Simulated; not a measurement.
An input:

```yaml
crystal:
  lattice:
    - [3.6686451922, 0.0, 0.0]
    - [0.0, 3.6686451922, 0.0]
    - [0.0, 0.0, 3.6686451922]
  atoms:
    - { symbol: Sr, position: [0.0, 0.0, 0.0] }
hamiltonian:
  xc: lda
  pseudopotentials:
    kind: paw
    paw:
      Sr: "pseudopotentials/Sr.paw"
basis:
  ecutwfc: 420
  fft_grid_basis: typed
kpoints:
  mp_grid: { grid: [14, 14, 14], shift: [0, 0, 0] }
magnetization:
  spin_polarized: false
scf:
  occupations: { method: fermi_dirac, width: 0.1 }
output:
  write_density: true
  write_potential: true
  elf: true
  volumetric_format: npy
```

and its output:

```
Warning: the record states the generating functional pbe (its physics header spells it `PBE`), which answers neither for hamiltonian.xc's functional nor for the lda family's — results may be inconsistent (PPs are generated against a specific XC)
Engine: dft, aarch64-unknown-linux-gnu
Pseudopotentials: kind: paw
Pseudopotential: Sr, paw, valence charge 10, recommended cutoff 420 eV (normal) 
Functional definition: SPW92
  exchange = slater_x
  correlation = pw_c
Crystal: 1 atoms, lattice volume = 49.376 Å³
Basis set: ecut = 420 eV, 949 PW (Γ)
Bands: 9, of which v1, the nominal top of the filled ones, is band 5 counted from 1 (4 counted from 0)
Symmetry: 48 space group operations
Space group: Pm-3m (ITA 221), of the structure as read, at distance tolerance 3.7e-5 Å
k-points: 120 of 2744
Non-local potential: Sr, projectors of the file, l = 0: 3, l = 1: 2, l = 2: 2
PAW form: soft (Blöchl's): semilocal exchange-correlation on the pseudo side does not see the compensation charge
PAW frozen core: Sr, regenerated for the run's functional, and the local potential with it (the file was generated under x = pbe(κ = 0.804, μ = 0.2195149727645171), c = pbe(β = 0.06672455060314922))
PAW one-centre angular grid: Sr, 110 points (default); XC on 64 Gauss nodes
Initial density: superposition of atomic densities (neutral atoms: chi_scale 0, normalization atom), corrected by the library's trained network
Initial wavefunctions: pseudopotential atomic-orbital guess
Functional: x = slater, c = lda
SCF iter   1: F=—  HF=-3443.952512 eV  |F-HF|=—  |Δ(HF+E_count)|=         —  Δρ=3.39e-3  dr2=2.10e-3  ethr=1.77e-3  ⟨swp⟩=6.4  Hψ=9506  notcnv=0
SCF iter   2: F=—  HF=-3443.952565 eV  |F-HF|=—  |Δ(HF+E_count)|=   5.22e-5  Δρ=1.66e-3  dr2=6.45e-4  ethr=2.10e-5  ⟨swp⟩=2.3  Hψ=2504  notcnv=0
SCF iter   3: F=—  HF=-3443.952558 eV  |F-HF|=—  |Δ(HF+E_count)|=   6.36e-6  Δρ=1.98e-4  dr2=1.14e-5  ethr=6.45e-6  ⟨swp⟩=2.8  Hψ=1703  notcnv=0
SCF iter   4: F=—  HF=-3443.952559 eV  |F-HF|=—  |Δ(HF+E_count)|=   1.04e-6  Δρ=4.24e-5  dr2=1.14e-6  ethr=1.14e-7  ⟨swp⟩=2.5  Hψ=1779  notcnv=0
iter 5 did not close the SCF: its close was put off for the readings that it lacked (scf_convergence_deferred on its scf_iter line)
SCF iter   5: F=-3443.952559 eV  HF=-3443.952559 eV  |F-HF|=2.24e-10  |Δ(HF+E_count)|=   4.34e-7  Δρ=5.27e-6  dr2=4.39e-9  ethr=1.14e-8  ⟨swp⟩=2.1  Hψ=1662  notcnv=0
SCF iter   6: F=-3443.952559 eV  HF=-3443.952559 eV  |F-HF|=3.23e-11  |Δ(HF+E_count)|=  4.70e-10  Δρ=4.30e-7  dr2=5.65e-11  ethr=4.39e-11  ⟨swp⟩=1.5  Hψ=4175  notcnv=0
SCF 1 converged in 6 iterations: F = -3443.952559 eV  dr2 = 5.65e-11
SCF converged after 6 iterations
Free energy (F): -3443.952559 eV
Harris-Foulkes:  -3443.952559 eV  (|F-HF|=3.23e-11)
Internal energy: -3443.919128 eV  (E = F + TS)
E sigma→0 (E₀):  -3443.935843 eV
Entropy (-TS):   -0.033431 eV (-33.431 meV/atom)
Fermi energy:    5.467504 eV
--- Per-component energies (eV) ---
  E_band       = -131.391033
  E_kinetic    = 242.852040
  E_local      = -762.075565  (includes V_loc(G=0)·N_el)
  E_nonlocal   = 206.809981
  E_hartree    = 191.874364
  E_xc         = -169.688089
  E_vxc        = -159.344129  (∫ρ·V_xc dr)
  E_paw        = -2597.158122  (= ΣΔE_a)
  E_vpaw       = -43.381955  (= ΣTr[D̂ρ^β])
  E_aug_tail   = -0.000002  (compensation charges beyond the density's cutoff)
  E_ewald      = -556.827871
  E_core_change = 0.294135  (= ΣΔE_core)
  E_smearing   = -0.033431  (= −TS)
  E_closure    = -0.000000  (closes the sum)
  Σ components = -3443.952559   (vs F -3443.952559, Δ=0.00e0)
--- Band table (eV; the first three rows and the last of 120) ---
  k-point 0: bands = ["-31.0377", "-12.8491", "-12.8491", "-12.8491", "1.8661", "6.0394", "6.0394", "10.9488", "10.9488"]
  k-point 1: bands = ["-31.0360", "-12.8726", "-12.8471", "-12.8471", "1.9437", "6.0662", "6.0894", "10.7441", "10.7441"]
  k-point 2: bands = ["-31.0313", "-12.9378", "-12.8416", "-12.8416", "2.1687", "6.1432", "6.2155", "10.2936", "10.2936"]
  k-point 119: bands = ["-30.9391", "-13.1803", "-13.1803", "-13.1803", "5.8832", "5.8832", "5.8832", "10.2576", "11.4393"]
```

Launched by

```sh
dft run input.yaml --threads 2 --pin off --max-ram 5120MiB --backend cpu --events-out ev --progress --plain --runs-dir out
```

On 2 threads of Arm Neoverse V1 (shared host) this took about 2.1 s of wall time and 3.9 s of CPU time.
